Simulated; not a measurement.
# Energy ranking of Be₂S structures

Level of theory: DFT PBE, scalar-relativistic, plane waves, PAW. All cells share a 420 eV cutoff and Γ-centred k meshes spaced at most about 0.3 Å⁻¹ (about 0.25 or finer for metals, 2π included). No spin polarisation.

The zero of energy is the elements' standard structures at the same level; no fitted shifts are applied.

All energies are static (0 K, no zero-point motion). Only the structures computed here compete, so a lower one can exist. No dispersion correction is applied, so the spacing and binding between layers, chains or molecules are poorly described (Pnma, C2/m, P-4m2, P4bm, P4/nmm), and this can change margins and order among such cells. Kohn–Sham gaps at this level usually fall short of measured ones. The reference form of S is held partly by dispersion forces, which this level lacks.

Invented guesses were relaxed alike, and ends that match in structure were merged. ΔE counts from the first row. Coordination counts S atoms around Be (those within 1.25 times the shortest such distance or 1.15 times the sum of covalent radii; the shortest distance is added where it is long for a bond; a slash parts the counts of unlike sites). The ends were matched against large subsets of the Crystallography Open Database and the Materials Project, so a missing match doesn't prove that a structure is unreported.

| # | reached from | type and space group | atoms | Å³/atom | coordination | ΔE (meV/atom) | gap on mesh (eV) | in databases |
| --- | --- | --- | --- | --- | --- | --- | --- | --- |
| 1 | a cell proposed by chemical analogy | Pnma (No. 62) | 12 | 15.1 | Be 2 | 0 | 0.00 | no match |
| 2 | Ce2Sb type (C2/m) | C2/m (No. 12) | 6 | 15.1 | Be 2 from 2.4 Å/3 | 203 | 0.00 | no match |
| 3 | Ag2S type (Pc) | Pc (No. 7) | 6 | 13.4 | Be 1/3 | 255 | 0.00 | no match |
| 4 | GeSe2 type (I-4), changed on relaxing | I-42d (No. 122) | 6 | 12.6 | Be 2 | 273 | 0.28 | no match |
| 5 | a relaxed cell, shaken at random and relaxed again | P-4m2 (No. 115) | 3 | 13.1 | Be 2 | 301 | 0.00 | no match |
| 6 | random cell | P4bm (No. 100) | 6 | 19.3 | Be 2 | 314 | 1.72 | no match |
| 7 | a cell proposed by chemical analogy | P-6m2 (No. 187) | 3 | 13.6 | Be 3 | 347 | 0.00 | no match |
| 8 | Cr2As type (P4/nmm) | P4/nmm (No. 129) | 6 | 12.7 | Be 4/4 from 2.8 Å | 406 | 0.00 | no match |
| 9 | LaCu2 type (P6/mmm) | AlB2, P6/mmm (No. 191) | 3 | 11.7 | Be 6 from 2.6 Å | 1039 | 0.00 | no match |

The lowest: Space group Pnma (No. 62), orthorhombic, a = 3.329 Å, b = 3.238 Å, c = 16.757 Å. Be on its first site is surrounded by 2 S at 2.06 Å, 6 Be at 2.33–2.40 Å and 2 Be at 2.59 Å; Be on its second site is surrounded by 2 S at 2.15 Å and 8 Be at 2.29–2.40 Å; around S lie 4 Be at 2.06–2.15 Å. Its energy over the elements is −0.34 eV/atom. A negative formation energy is needed for stability but isn't enough: competing phases decide. An observed structure of this formula, if there is one, may be missing.

Space group Pnma (No. 62). a = 3.329 Å, b = 3.238 Å, c = 16.757 Å, α = 90.00°, β = 90.00°, γ = 90.00°
```json
{"atom": "Be", "site": "4c", "symmetry": ".m.", "x": "0.2348", "y": "0.7500", "z": "0.1909"}
{"atom": "Be", "site": "4c", "symmetry": ".m.", "x": "0.7651", "y": "0.7500", "z": "0.7031"}
{"atom": "S", "site": "4c", "symmetry": ".m.", "x": "0.2652", "y": "0.2500", "z": "0.8816"}
```

The second: Space group C2/m (No. 12), monoclinic, a = 5.528 Å, b = 3.907 Å, c = 8.392 Å, β = 92.0°. Around Be on a site of symmetry m lie 3 S at 2.04–2.16 Å and 2 Be at 2.17 Å; around Be on a site of symmetry -1 lie 2 Be at 1.95 Å, 2 Be at 2.17 Å and 2 S at 2.43 Å; S is surrounded by 3 Be at 2.04–2.16 Å and 2 Be at 2.43 Å. Counting S atoms around Be, the first has Be 2 and the second has Be 2 from 2.4 Å/3. Shaken at random and relaxed again, row 9 falls into row 5, 0.74 eV/atom lower, so it is a saddle point or a shallow minimum. Cells without such a test can be saddle points.

```cif
data_structure
_symmetry_space_group_name_H-M 'C2/m'
_symmetry_Int_Tables_number 12
_cell_length_a 5.5276
_cell_length_b 3.9074
_cell_length_c 8.3916
_cell_angle_alpha 90.000
_cell_angle_beta 91.974
_cell_angle_gamma 90.000
_cell_volume 181.14
loop_
_atom_site_label
_atom_site_type_symbol
_atom_site_symmetry_multiplicity
_atom_site_Wyckoff_symbol
_atom_site_fract_x
_atom_site_fract_y
_atom_site_fract_z
_atom_site_occupancy
Be1 Be 4 i 0.11585 0.00000 0.20963 1
Be2 Be 4 e 0.25000 0.25000 0.00000 1
S1 S 4 i 0.76031 0.00000 0.26588 1
```

Some candidate types were left out of the draw beforehand, so a known form may be missing.

The Pnma cell is best read as a thin beryllium metal slab capped on both faces by sulfur. Each Be keeps two short Be–S contacts and many Be neighbours at 2.29–2.40 Å, close to the spacing in the element. Sulfur needs only two of the four valence electrons that the two Be atoms supply, and the rest probably enter delocalised Be–Be bonding states, in line with the absent gap. Coordination by sulfur alone doesn't set the order, since cells with twofold Be span 0 to 314 meV/atom. Nor does a gap: P4bm, with 1.72 eV, suggests that the surplus electrons can localise in Be–Be bonds, but it lies well above the metallic ground cell. The AlB2 cell comes last, probably because six long Be–S contacts suit so small a cation poorly.

The negative formation energy shows binding relative to the elements only. Because zinc-blende BeS forms very exothermically, separation into BeS and metallic Be is the likely fate of this composition.
